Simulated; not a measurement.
Computed with DFT PBE, scalar-relativistic, plane waves, PAW. All cells share a 420 eV cutoff and Γ-centred k meshes spaced at most about 0.3 Å⁻¹ (about 0.25 or finer for metals, 2π included). No spin polarisation.

These are static total energies at zero pressure.

Two forms of CdSn2O3 were relaxed alike.

A.

```yaml
crystal:
  lattice:
    - [6.08586, 0.00000, 0.00000]
    - [-3.04293, 5.27051, 0.00000]
    - [0.00000, 0.00000, 3.07327]
  atoms:
    - { symbol: Cd, position: [0.00000, 0.00000, 0.00000] }
    - { symbol: Sn, position: [0.33333, 0.66667, 0.50000] }
    - { symbol: Sn, position: [0.66667, 0.33333, 0.50000] }
    - { symbol: O, position: [0.50000, 0.00000, 0.00000] }
    - { symbol: O, position: [0.00000, 0.50000, 0.00000] }
    - { symbol: O, position: [0.50000, 0.50000, 0.00000] }
```

B.

```yaml
crystal:
  lattice:
    - [6.10076, 0.00000, 0.00000]
    - [-3.05038, 5.28342, 0.00000]
    - [0.00000, 0.00000, 3.06144]
  atoms:
    - { symbol: Cd, position: [0.00000, 0.00000, 0.00000] }
    - { symbol: Sn, position: [0.33333, 0.66667, 0.00000] }
    - { symbol: Sn, position: [0.66667, 0.33333, 0.00000] }
    - { symbol: O, position: [0.50000, 0.00000, 0.50000] }
    - { symbol: O, position: [0.50000, 0.50000, 0.50000] }
    - { symbol: O, position: [0.00000, 0.50000, 0.50000] }
```

Task: Which is lower in energy, and by how much?

Result: A is lower, by 48 meV/atom. A has space group P6/mmm (No. 191), 16.4 Å³/atom and no gap on its mesh; B has space group P6/mmm (No. 191), 16.4 Å³/atom and no gap. Counting O atoms around Cd and Sn (those within 1.25 times the shortest such distance or 1.15 times the sum of covalent radii, 1.27 where that leaves under three; the shortest distance is added where it exceeds 1.18 times the sum of covalent radii), A has Cd 6 from 3.0 Å, Sn 6 and B has Cd 12 from 3.4 Å, Sn 6. Both come from invented guesses. Shaken at random and relaxed again, A falls into a cell with space group P3m1 (No. 156), 171 meV/atom lower and the lowest form computed, so it is a saddle point or a shallow minimum.

Cells without such a test can be saddle points. Some candidate types were left out of the draw beforehand, so a known form may be missing.
